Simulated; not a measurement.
## Ba5V3ClO12: Field gradients at the nuclei

The cell is a refined structure from the COD, its atoms then relaxed with PBE in this cell.

Space group P6_3/m (No. 176); a = 10.5565, c = 7.7584 Å, γ = 120.00°.

| site | Wyckoff | site symmetry | x | y | z |
| --- | --- | --- | --- | --- | --- |
| Ba1 | 4f | 3.. | 0.3333 | 0.6667 | 0.9991 |
| Ba5 | 6h | m.. | 0.2555 | 0.0093 | 0.2500 |
| V | 6h | m.. | 0.3708 | 0.4048 | 0.2500 |
| Cl | 2b | -3.. | 0.0000 | 0.0000 | 0.0000 |
| O19 | 6h | m.. | 0.4705 | 0.5938 | 0.2500 |
| O25 | 6h | m.. | 0.4800 | 0.3257 | 0.2500 |
| O31 | 12i | 1 | 0.2586 | 0.3543 | 0.0733 |

One atom of each set is listed.

Computed with an electronic-structure code: DFT, r2SCAN, plane waves and PAW, scalar-relativistic, 500 eV cutoff, Γ-centred 3×3×3 k-points, Fermi–Dirac smearing 0.02 eV.

Conventions: |V_zz| ≥ |V_yy| ≥ |V_xx|, η = (V_xx − V_yy)/V_zz, C_Q = eQV_zz/h.

¹³⁷Ba: I = 3/2, Q = 236.0 mb; 51V: I = 7/2, Q = -52.00 mb; ³⁷Cl: I = 3/2, Q = -63.93 mb; ¹⁷O: I = 5/2, Q = -25.58 mb. Quadrupole moments are those of Pyykkö's year-2017 table.

Q: Which values are expected at the nuclei?

A: 

| site | atoms | first shell | V_zz (10²¹ V/m²) | η | C_Q (MHz) |
| --- | --- | --- | --- | --- | --- |
| Ba1 | 4 | 9 O at 2.73–3.04 Å | -6.50 | 0.00 | -37.1 |
| Ba5 | 6 | 6 O at 2.59–2.98 Å, 2 Cl at 3.28 Å | -9.92 | 0.67 | -56.6 |
| V | 6 | 4 O at 1.71–1.73 Å | -2.52 | 0.14 | 3.17 |
| Cl | 2 | 6 Ba at 3.28 Å | 2.56 | 0.00 | -3.95 |
| O19 | 6 | 1 V at 1.73 Å; also 3 Ba at 2.59–2.76 Å | 1.69 | 0.05 | -1.05 |
| O25 | 6 | 1 V at 1.73 Å; also 3 Ba at 2.73–2.98 Å | -1.56 | 0.70 | 0.963 |
| O31 | 12 | 1 V at 1.71 Å; also 3 Ba at 2.69–3.04 Å | -1.37 | 0.72 | 0.846 |

An axis of threefold or higher order runs through Ba1 and Cl, so V_zz lies along it and η is zero. At O19 V_zz points along its bond to V (within 12°).

The largest force is 0.4 eV/Å, so the atoms aren't at the calculated equilibrium and relaxing them would move these values. Without spin–orbit coupling (the program notes it for Ba) the gradients can shift by some per cent, and by up to a factor of two, as the program warns.

Hardware: 1 thread of AMD EPYC 9R45 96-Core Processor (Zen 5) (x86_64; 16 cores open to the job, memory cap 3.0 GiB, no GPU), a shared host with a load of 0.4 a core. Wall time 87 s, CPU time 84 s, peak memory 2.5 GiB.
